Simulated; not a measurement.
# Structure optimisation: chromium, diamond

Method: DFT, PBEsol, plane waves (420 eV) with PAW, scalar-relativistic. The PAW files were generated under PBE, with cores re-solved for the functional.

k-point mesh 11×11×11, Fermi-Dirac smearing 0.1 eV, no spin polarisation. Cell and atoms relax.

Starting structure:

```
CELL_PARAMETERS angstrom
0.00000 2.52977 2.52977
2.52977 0.00000 2.52977
2.52977 2.52977 0.00000
ATOMIC_POSITIONS crystal
Cr 0.12500 0.12500 0.12500
Cr 0.87500 0.87500 0.87500
```

What cell does the relaxation end in?

Fd-3m with a = 5.013 Å; 15.75 Å³ per atom against 16.19 at the start (-2.7 %).

How much energy does the relaxation gain?

4.2 meV per atom.

Spin polarisation is off here; a magnetic state may lie lower.

Cost: the PBEsol relaxation behind this (2 atoms in its input) needed 2.2 s of wall time on 2 threads of AMD EPYC 9R45 (Zen 5). The host was shared, so the time is rough. The program was a development build.
